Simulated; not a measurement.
Elements on the sites of an ideal bcc lattice, at a guessed lattice constant:

```
CELL_PARAMETERS angstrom
6.24880 0.00000 0.00000
0.00000 6.24880 0.00000
0.00000 0.00000 6.24880
ATOMIC_POSITIONS crystal
Al 0.00000 0.00000 0.00000
Al 0.50000 0.00000 0.00000
Al 0.00000 0.50000 0.00000
Al 0.25000 0.25000 0.25000
Al 0.50000 0.50000 0.00000
Al 0.25000 0.75000 0.25000
Al 0.25000 0.25000 0.75000
Al 0.75000 0.75000 0.25000
Rh 0.00000 0.00000 0.50000
Rh 0.50000 0.00000 0.50000
Rh 0.75000 0.25000 0.25000
Rh 0.00000 0.50000 0.50000
Rh 0.50000 0.50000 0.50000
Rh 0.75000 0.25000 0.75000
Rh 0.25000 0.75000 0.75000
Rh 0.75000 0.75000 0.75000
```

Cell and atoms were relaxed without symmetry on coarser meshes and computed once more. The calculation used DFT PBE, scalar-relativistic, plane waves, PAW.

Cutoff 420 eV; k points 5×6×6 on the computed 16-atom cell (Γ-centred); Gaussian smearing, width 0.10 eV; no spin polarisation.

The relaxation ran on 2×2×2 (shifted) and then 3×4×4 k points with a smearing of 0.1 eV, from sites shaken by 0.02 Å.

Q: What does the relaxation give?

A: A volume of 14.35 Å³/atom and no gap on the mesh. It lies 0.65 eV/atom below the elements' standard states (static lattices, no corrections for gases). The atoms leave their sites by 0.22 Å (root mean square) and 0.39 Å at most, and the cell stretches by up to 21.6 % at fixed volume, so the lattice hasn't survived.

```
CELL_PARAMETERS angstrom
7.44482 -0.00018 -0.00115
0.00038 5.66291 -0.03160
-0.00131 -0.03080 5.44460
ATOMIC_POSITIONS crystal
Al 0.98481 0.99956 0.98100
Al 0.51257 0.99949 0.98044
Al 0.96829 0.49920 0.99092
Al 0.24883 0.25615 0.24213
Al 0.52914 0.49914 0.99046
Al 0.24877 0.74478 0.27405
Al 0.24850 0.26860 0.72991
Al 0.74855 0.76647 0.31984
Rh 0.02919 0.00694 0.48588
Rh 0.46811 0.00703 0.48654
Rh 0.74836 0.22111 0.25324
Rh 0.00926 0.50064 0.46546
Rh 0.48807 0.50064 0.46585
Rh 0.74902 0.25332 0.73724
Rh 0.24856 0.72538 0.81148
Rh 0.74881 0.75796 0.78698
```

Cost: 2 runs of about 10 core-minutes in all (earlier runs that led there not counted), on Arm Neoverse V1 (shared hosts).